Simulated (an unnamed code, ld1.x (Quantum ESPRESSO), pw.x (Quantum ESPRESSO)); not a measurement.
# P (Z = 15): does the RRKJ potential hold in the solid?

ld1.x (Quantum ESPRESSO) 7.5 input, shortened:

```
&input
   title='P', zed=15., rel=1, dft='PBE', iswitch=3,
   config='[Ne] 3s2 3p3 3d-2'
 /
 &inputp
   pseudotype=2, tm=.false., rho0=0.01, lloc=0,
   nlcc=.true., new_core_ps=.true.
 /
3
3P  2  1   3.00   0.00  1.55  1.55  0.0
3D  3  2  -2.00   0.35  1.70  1.70  0.0
3S  1  0   2.00   0.00  1.45  1.45  0.0
 &test
   configts(1)='3s2 3p3'
 /
```

Crystal test: diamond P in pw.x 7.5, no spin, 8³ k-points, Fermi–Dirac smearing 0.01 Ry, cutoffs 60/240 Ry. The reference is all-electron LAPW (unnamed code) with the same functional, mesh and smearing; V0 and B0 come from Birch–Murnaghan fits to the pressures at five volumes. Errors are pseudo minus all-electron; Δ is the rms difference of the E(V) curves that follow from these fits, minima aligned, over ±6 % about the mean V0. Mesh and smearing are coarse, so the numbers serve the comparison and aren't converged zero-temperature values; the lattice is a test structure that the element need not adopt.

```tsv
V (Å³/atom)	P all-electron (GPa)	P pseudo (GPa)
19.902	1.99	1.79
20.425	0.85	0.67
20.949	-0.21	-0.39
21.473	-1.21	-1.39
21.996	-2.14	-2.31
```

All-electron: a0 = 5.504 Å (V0 = 20.84 Å³/atom), B0 = 41.6 GPa.

Pseudopotential: mean pressure error (GPa): -0.18; a0 (Å): 5.496; a0 error (%): -0.14; B0 error (%): +0.1; Δ (meV/atom): 0.8.

Task: At the middle volume, how do free energy and pressure move when the wave cutoff is lowered (ecutrho kept at four times it)?

Result:

```
cutoff (Ry)  shift of F (meV/atom)  shift of P (GPa)
         27                 +118.6             +0.23
         36                  +62.5             -1.62
         48                   +5.8             -0.31
```

The run at the middle volume (29 k-points, 7 iterations) took about 9 s on one core of a shared host (Neoverse-V2, 96 threads, 742 GiB, load 62).
